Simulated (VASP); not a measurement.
# LiTaO2 (R3m) in VASP: single point with r2SCAN

Aim: the single point of LiTaO2 with r2SCAN.

All numbers are computed with VASP 6.6.1; they aren't measurements. Logs are shortened: lines on timing, memory, paths and dates and some standing lists are left out, and cuts for length are marked.

## Step 1: Starting point

The structure is trigonal, space group R3m (No. 160). Conventional cell: a = 2.907 Å, b = 2.907 Å, c = 16.136 Å, α = 90.00°, β = 90.00°, γ = 120.00°. Li (site symmetry 3m) is surrounded by 6 O at 2.09 to 2.20 Å. Ta (site symmetry 3m) is surrounded by 6 O at 2.15 to 2.16 Å. O (site symmetry 3m) has 3 Li at 2.09 Å and 3 Ta at 2.16 Å as nearest neighbours. Around O (site symmetry 3m) lie 3 Ta at 2.15 Å and 3 Li at 2.20 Å.

The cell was built by a generator and needn't be a form met in nature.

## Step 2: Single point, r2SCAN

INCAR

```
SYSTEM = LiTaO2
PREC     = Accurate       ! precision mode
ENCUT    = 520            ! plane-wave cutoff, eV
EDIFF    = 1E-6           ! SCF threshold, eV
ISMEAR   = 0              ! smearing method
SIGMA    = 0.03           ! smearing width, eV
LREAL    = .FALSE.        ! projectors in reciprocal space
LASPH    = .TRUE.         ! aspherical terms in the spheres
NELM     = 150            ! most SCF steps
ALGO     = Normal         ! electronic algorithm
ISIF     = 2              ! what is computed and relaxed
LWAVE    = .FALSE.        ! write WAVECAR
LCHARG   = .FALSE.        ! write CHGCAR
METAGGA  = R2SCAN         ! meta-GGA
LMIXTAU  = .TRUE.       
KPAR     = 4
```

KPOINTS

```
regular mesh
0
G
  10 10 10
  0 0 0
```

POSCAR

```
LiTaO2                                  
1.0
    1.4532765823      0.8390496188      5.3787327458
   -1.4532765823      0.8390496188      5.3787327458
    0.0000000000     -1.6780992475      5.3787327458
  Li              Ta              O             
     1     1     2
Direct
     0.8292526606680319    0.8292526606680319    0.8292526606680319
     0.0009766725479503    0.0009766725479503    0.0009766725479503
     0.4183281490182583    0.4183281490182583    0.4183281490182583
     0.2508213177657546    0.2508213177657546    0.2508213177657546
```

Potentials or basis: VASP PAW PBE potentials, release 64 (Li_sv, Ta_pv, O).

Run with:

```sh
$ cat potpaw_PBE.64/Li_sv/POTCAR potpaw_PBE.64/Ta_pv/POTCAR potpaw_PBE.64/O/POTCAR > POTCAR
$ mpirun -np 4 vasp_std > vasp.out
```

OUTCAR:

```text
SYSTEM = LiTaO2
   PREC = Accurate
   ENCUT = 520
   EDIFF = 1E-6
   ISMEAR = 0
   LREAL = .FALSE.
   LASPH = .TRUE.
   NELM = 150
   ISIF = 2
   METAGGA = R2SCAN

 ion  position               nearest neighbor table
   1  0.829  0.829  0.829-   3 2.09   3 2.09   3 2.09   4 2.20   4 2.20   4 2.20   2 2.77   2 3.10
                             2 3.10   2 3.10
   2  0.001  0.001  0.001-   4 2.15   4 2.15   4 2.15   3 2.16   3 2.16   3 2.16   1 2.77   1 3.10
                             1 3.10   1 3.10
   3  0.418  0.418  0.418-   1 2.09   1 2.09   1 2.09   2 2.16   2 2.16   2 2.16
   4  0.251  0.251  0.251-   2 2.15   2 2.15   2 2.15   1 2.20   1 2.20   1 2.20

  LATTYP: Found a trigonal (rhomboedric) cell.
 ALAT       =     5.6344283684
 COS(alpha) =     0.8669463418

  Lattice vectors:

 A1 = (   1.4532765823,   0.8390496188,   5.3787327458)
 A2 = (  -1.4532765823,   0.8390496188,   5.3787327458)
 A3 = (   0.0000000000,  -1.6780992475,   5.3787327458)

Analysis of symmetry for initial positions (statically):
=====================================================================
 Subroutine PRICEL returns:
 Original cell was already a primitive cell.

 Routine SETGRP: Setting up the symmetry group for a
 trigonal (rhombohedral) supercell.

 Subroutine GETGRP returns: Found  6 space group operations
 (whereof  6 operations were pure point group operations)
 out of a pool of 12 trial point group operations.

The static configuration has the point symmetry C_3v.

Analysis of symmetry for dynamics (positions and initial velocities):
=====================================================================
 Subroutine PRICEL returns:
 Original cell was already a primitive cell.

 Routine SETGRP: Setting up the symmetry group for a
 trigonal (rhombohedral) supercell.

 Subroutine GETGRP returns: Found  6 space group operations
 (whereof  6 operations were pure point group operations)
 out of a pool of 12 trial point group operations.

The dynamic configuration has the point symmetry C_3v.

 Subroutine INISYM returns: Found  6 space group operations
 (whereof  6 operations are pure point group operations),
 and found     1 'primitive' translations

----------------------------------------------------------------------------------------

                                     Primitive cell

  volume of cell :      39.3520

  direct lattice vectors                    reciprocal lattice vectors
     1.453276582  0.839049619  5.378732746     0.344050132  0.198637437  0.061972466
    -1.453276582  0.839049619  5.378732746    -0.344050132  0.198637437  0.061972466
     0.000000000 -1.678099248  5.378732746     0.000000000 -0.397274875  0.061972466

  length of vectors
     5.634428368  5.634428368  5.634428368     0.402079484  0.402079484  0.402079485

  position of ions in fractional coordinates (direct lattice)
     0.829252661  0.829252661  0.829252661
     0.000976673  0.000976673  0.000976673
     0.418328149  0.418328149  0.418328149
     0.250821318  0.250821318  0.250821318

  ion indices of the primitive-cell ions
   primitive index   ion index
                 1           1
                 2           2
                 3           3
                 4           4

----------------------------------------------------------------------------------------

 KPOINTS: regular mesh

Automatic generation of k-mesh.
 Grid dimensions read from file:
 generate k-points for:   10   10   10

 Generating k-lattice:

  Cartesian coordinates                     Fractional coordinates (reciprocal lattice)
     0.034405013  0.019863744  0.006197247     0.100000000 -0.000000000  0.000000000
    -0.034405013  0.019863744  0.006197247    -0.000000000  0.100000000  0.000000000
     0.000000000 -0.039727487  0.006197247     0.000000000  0.000000000  0.100000000

  Length of vectors
     0.040207948  0.040207948  0.040207949

  Shift w.r.t. Gamma in fractional coordinates (k-lattice)
     0.000000000  0.000000000  0.000000000

 Subroutine IBZKPT returns following result:
 ===========================================

 Found    116 irreducible k-points:

 Following reciprocal coordinates:
            Coordinates               Weight
  0.000000  0.000000  0.000000      1.000000
  0.100000  0.000000  0.000000      6.000000
  0.200000  0.000000  0.000000      6.000000
  0.300000 -0.000000  0.000000      6.000000
  0.400000  0.000000  0.000000      6.000000
  0.500000 -0.000000  0.000000      3.000000
[... 16 lines left out ...]
  0.300000  0.300000  0.000000      6.000000
  0.400000  0.300000  0.000000     12.000000
 [... further k-points ...]
   k-points           NKPTS =    116   k-points in BZ     NKDIM =    116   number of bands    NBANDS=     17
   number of dos      NEDOS =    301   number of ions     NIONS =      4
   total plane-waves  NPLWV =  74088
   dimension x,y,z NGX =    42 NGY =   42 NGZ =   42
   dimension x,y,z NGXF=    84 NGYF=   84 NGZF=   84
   ions per type =               1   1   2
   NGX,Y,Z   is equivalent  to a cutoff of  12.39, 12.39, 12.39 a.u.
   NGXF,Y,Z  is equivalent  to a cutoff of  24.78, 24.78, 24.78 a.u.
 SYSTEM =  LiTaO2
   PREC   = accura    normal or accurate (medium, high low for compatibility)
   ISTART =      0    job   : 0-new  1-cont  2-samecut
   ICHARG =      2    charge: 1-file 2-atom 10-const
   ISPIN  =      1    spin polarized calculation?
   LNONCOLLINEAR =      F non collinear calculations
   LSORBIT =      F    spin-orbit coupling
   LASPH  =      T    aspherical Exc in radial PAW
   ENCUT  =  520.0 eV  38.22 Ry    6.18 a.u.  10.48 10.48 10.48*2*pi/ulx,y,z
   NELM   =    150;   NELMIN=  2; NELMDL= -5     # of ELM steps
   EDIFF  = 0.1E-05   stopping-criterion for ELM
   LREAL  =      F    real-space projection
   EDIFFG = 0.1E-04   stopping-criterion for IOM
   NSW    =      0    number of steps for IOM
   IBRION =     -1    ionic relax: 0-MD 1-quasi-New 2-CG
   NFREE  =      0    steps in history (QN), initial steepest desc. (CG)
   ISIF   =      2    stress and relaxation
   ISYM   =      2    0-nonsym 1-usesym 2-fastsym
   POTIM  = 0.5000    time-step for ionic-motion
   TEBEG  =    0.0;   TEEND  =   0.0 temperature during run
   PSTRESS=    0.0 pullay stress
   NELECT =      26.0000    total number of electrons
   NUPDOWN=      -1.0000    fix difference up-down
   EMIN   =  10.00;   EMAX   =-10.00  energy-range for DOS
   EFERMI =   0.00;   METHOD = LEGACY
   ISMEAR =     0;   SIGMA  =   0.03  broadening in eV -4-tet -1-fermi 0-gaus
   EFERMI_NEDOS =   21; number of points for ismear=-14 and -15
   IALGO  =     38    algorithm
   IMIX   =      4    mixing-type and parameters
     AMIX     =   0.40;   BMIX     =  1.00
     AMIX_MAG =   1.60;   BMIX_MAG =  1.00
  volume/ion in A,a.u.               =       9.84        66.39
  Fermi-wavevector in a.u.,A,eV,Ry     =   1.425860  2.694485 27.661690  2.033077
  Thomas-Fermi vector in A             =   2.546199
   LORBIT       =      0    0 simple, 1 ext, 2 COOP (PROOUT), +10 PAW based schemes
   METAGGA = R2SCAN    functional components
   LHFCALC =     F    Hartree Fock is set to
   AEXX    =    0.0000 exact exchange contribution
   IVDW    =     0    specifies the selected vdW correction
   LEPSILON=     F    determine dielectric tensor
   LRPA    =     F    only Hartree local field effects (RPA)
 non-spin polarized calculation
 Gauss-broadening in eV      SIGMA  =   0.03
  energy-cutoff  :      520.00
  volume of cell :       39.35
 maximum number of plane-waves:      1088
 NGX is ok and might be reduce to    42
   NGX = 21   NGY = 21   NGZ = 21

 number of electron      26.0000001 magnetization

 Free energy of the ion-electron system (eV)
  ---------------------------------------------------
  ext. energy  EPLUGINS =         0.00000000
  ---------------------------------------------------
  free energy    TOTEN  =       -73.20249353 eV

  energy without entropy =      -73.20249353  energy(sigma->0) =      -73.20249353

 E-fermi :   6.1810     XC(G=0): -12.4199

 val. band max:        5.9699005039   @ k =   0.5000   0.5000   0.5000
 cond. band min:       8.0656420965   @ k =  -0.1000   0.1000   0.0000
 fundamental gap:      2.0957415926
 Fermi energy:         6.1809991687

 k-point     1 :       0.0000    0.0000    0.0000
  band No.  band energies     occupation
      1     -41.7359      2.00000
      2     -30.7697      2.00000
      3     -29.9484      2.00000
      4     -29.9484      2.00000
      5     -16.0502      2.00000
      6     -14.6099      2.00000
[... 9 lines left out ...]
     16       8.6286      0.00000
     17      10.0896      0.00000

 k-point     2 :       0.1000    0.0000    0.0000
  band No.  band energies     occupation
      1     -41.7335      2.00000
      2     -30.7433      2.00000
      3     -30.0699      2.00000
      4     -29.9733      2.00000
      5     -15.9249      2.00000
      6     -14.6307      2.00000
[... 9 lines left out ...]
     16       9.1686      0.00000
     17       9.8123      0.00000

 k-point     3 :       0.2000    0.0000    0.0000
  band No.  band energies     occupation
      1     -41.7275      2.00000
      2     -30.6736      2.00000
      3     -30.3768      2.00000
      4     -30.0376      2.00000
      5     -15.6069      2.00000
      6     -14.6858      2.00000
[... 9 lines left out ...]
     16       9.6356      0.00000
     17      10.4063      0.00000

 k-point     4 :       0.3000   -0.0000    0.0000
  band No.  band energies     occupation
      1     -41.7200      2.00000
      2     -30.7364      2.00000
      3     -30.5860      2.00000
      4     -30.1161      2.00000
      5     -15.2343      2.00000
      6     -14.7484      2.00000
[... 9 lines left out ...]
     16       9.8766      0.00000
     17      11.6380      0.00000
[... 343 lines left out ...]
      1     -41.7166      2.00000
      2     -30.7929      2.00000
      3     -30.5451      2.00000
      4     -30.2670      2.00000
      5     -15.0683      2.00000
      6     -14.7596      2.00000
[... 9 lines left out ...]
     16      10.7431      0.00000
     17      11.0093      0.00000

 k-point    23 :       0.3000    0.3000    0.0000
  band No.  band energies     occupation
      1     -41.7201      2.00000
      2     -30.7363      2.00000
      3     -30.5858      2.00000
      4     -30.1161      2.00000
      5     -15.2013      2.00000
      6     -14.7877      2.00000
[... 9 lines left out ...]
     16       9.7910      0.00000
     17      11.2402      0.00000

 k-point    24 :       0.4000    0.3000    0.0000
  band No.  band energies     occupation
      1     -41.7159      2.00000
      2     -30.8816      2.00000
      3     -30.5362      2.00000
      4     -30.2127      2.00000
      5     -15.0309      2.00000
      6     -14.7795      2.00000
[... 9 lines left out ...]
     16      10.7576      0.00000
     17      11.2979      0.00000

 [... further k-points ...]
[... 5 lines left out ...]
  --------------------------------------------------------------------------------------
  -------------------------------------------------------------------------------------
  Total       -1.2240370     -1.2240370     -1.1798661      0.0000000      0.0000000      0.0000000
  in kB      -49.8354065    -49.8354060    -48.0370301      0.0000000      0.0000000      0.0000000
  external PRESSURE =     -49.2359475 kB  Pullay stress =       0.0000000 kB

 VOLUME and BASIS-vectors are now :
 -----------------------------------------------------------------------------
  energy-cutoff  :      520.00
  volume of cell :       39.35
      direct lattice vectors                 reciprocal lattice vectors
     1.453276582  0.839049619  5.378732746     0.344050132  0.198637437  0.061972466
    -1.453276582  0.839049619  5.378732746    -0.344050132  0.198637437  0.061972466
     0.000000000 -1.678099248  5.378732746     0.000000000 -0.397274875  0.061972466

 POSITION                                       TOTAL-FORCE (eV/Angst)
 -----------------------------------------------------------------------------------
      0.00000     -0.00000     13.38099         0.000000      0.000000     -0.002772
      0.00000     -0.00000      0.01576         0.000000      0.000000     -0.002364
      0.00000     -0.00000      6.75023         0.000000      0.000000     -0.182642
      0.00000     -0.00000      4.04730         0.000000     -0.000000      0.187778
 -----------------------------------------------------------------------------------
    total drift:                                0.000000      0.000000      0.000234

  FREE ENERGIE OF THE ION-ELECTRON SYSTEM (eV)
  ---------------------------------------------------
  free  energy   TOTEN  =       -73.2024935299 eV

  energy  without entropy=      -73.2024935299  energy(sigma->0) =      -73.20249353
```

Run time: 4.9 min. Hardware: 4 MPI ranks of Intel Xeon Platinum 8259CL at 2.50GHz (Skylake/Cascade Lake), shared host; peak memory 0.34 GiB.

What came out:

```
Free energy            : -73.2025 eV
Largest force          : 0.188 eV/Å
Band gap on the k mesh : 2.10 eV, indirect (least direct gap 2.11 eV)
```

Forces in eV/Å, atoms in the order of the input:
```
Li   0.000  0.000 -0.003
Ta   0.000  0.000 -0.002
O    0.000  0.000 -0.183
O    0.000  0.000  0.188
```

Levels at points of the mesh, in eV from the valence-band top:
| k point | band 10 | band 11 | band 12 | band 13 | band 14 | band 15 | band 16 | band 17 |
| --- | --- | --- | --- | --- | --- | --- | --- | --- |
| (0.00, 0.00, 0.00) | -4.61 | -4.61 | -4.22 | -0.66 | 2.15 | 2.15 | 2.66 | 4.12 |
| (0.50, 0.00, 0.00) | -6.01 | -4.77 | -4.44 | -1.30 | 4.01 | 4.31 | 5.55 | 5.66 |
| (0.50, 0.50, 0.00) | -5.83 | -5.27 | -4.69 | -1.29 | 3.56 | 4.45 | 5.61 | 5.76 |
| (0.50, 0.50, 0.50) | -5.32 | -4.55 | -4.55 | 0.00 | 2.11 | 2.11 | 2.62 | 4.16 |

Caveat: the cutoff is under 1.25 times the usual one of these potentials, so pressure, stress and relaxed cells hold a basis-set (Pulay) error; the PAW data sets were made with another functional, which shifts forces and pressure a little; spin-orbit coupling is left out, which moves the levels of the heavy elements. r2SCAN opens gaps a little over a GGA but as a rule still falls short of measured ones.
